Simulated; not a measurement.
Level of theory: DFT PBE, scalar-relativistic, plane waves, PAW. Settings: cutoff 420 eV, Γ-centred meshes spaced at most about 0.3 Å⁻¹, and about 0.25 Å⁻¹ or finer for metals (2π included), Gaussian smearing. No spin polarisation in the final relaxations.

Temperature and zero-point effects are left out.

Compare these two cells of PdPtSe2, each relaxed at this level.

A.

```yaml
crystal:
  lattice:
    - [5.05293, 0.00000, 0.00000]
    - [0.00000, 5.05293, 0.00000]
    - [0.00000, 0.00000, 2.84691]
  atoms:
    - { symbol: Pd, position: [0.50000, 0.50000, 0.50000] }
    - { symbol: Pt, position: [0.00000, 0.00000, 0.00000] }
    - { symbol: Se, position: [0.50000, 0.00000, 0.00000] }
    - { symbol: Se, position: [0.00000, 0.50000, 0.00000] }
```

B.

```yaml
crystal:
  lattice:
    - [3.74030, 0.00000, 0.00000]
    - [0.00000, 3.74030, 0.00000]
    - [0.00000, 0.00000, 5.29010]
  atoms:
    - { symbol: Pd, position: [0.00000, 0.00000, 0.00000] }
    - { symbol: Pt, position: [0.50000, 0.50000, 0.50000] }
    - { symbol: Se, position: [0.00000, 0.00000, 0.50000] }
    - { symbol: Se, position: [0.50000, 0.50000, 0.00000] }
```

Question: Which would you expect to be lower, and how large is the difference?

Answer: B is lower, by 146 meV/atom. A has space group P4/mmm (No. 123), 18.2 Å³/atom and no gap on its mesh; B has Pd and Pt ordered on rock salt sites, space group P4/mmm (No. 123), 18.5 Å³/atom and no gap. Counting Se atoms around Pd and Pt (those within 1.25 times the shortest such distance or 1.15 times the sum of covalent radii), A has Pd 8, Pt 4 and B has Pd 6, Pt 6. In A, around Pd lie 2 Pd at 2.85 Å and 8 Se at 2.90 Å; Pt has 4 Se at 2.53 Å and 2 Pt at 2.85 Å; Se is surrounded by 2 Pt at 2.53 Å, 2 Se at 2.85 Å and 4 Pd at 2.90 Å. In B, Pd is surrounded by 6 Se at 2.64–2.65 Å; Pt is surrounded by 6 Se at 2.64–2.65 Å; Se on its first site has 4 Pt at 2.64 Å and 2 Pd at 2.65 Å; 1 more site not described. Both come from invented guesses. A third cell relaxed alike, in P-3m1, lies 77 meV/atom below the lower of the two.

These runs have no spin–orbit coupling, which can matter for Pt. Cells relaxed within their symmetry can be saddle points.

Run times: 3 of the runs behind this (PBE cell relaxation; inputs of 4 atoms) needed 2 to 2.8 min of wall time each, on one thread of Arm Neoverse V2. Launch command: `dft run input.yaml --threads 1 --pin off --max-ram 2560MiB --backend cpu --events-out ev --progress --plain --runs-dir out`. The hosts were shared, so the times are rough. The program was a development build.
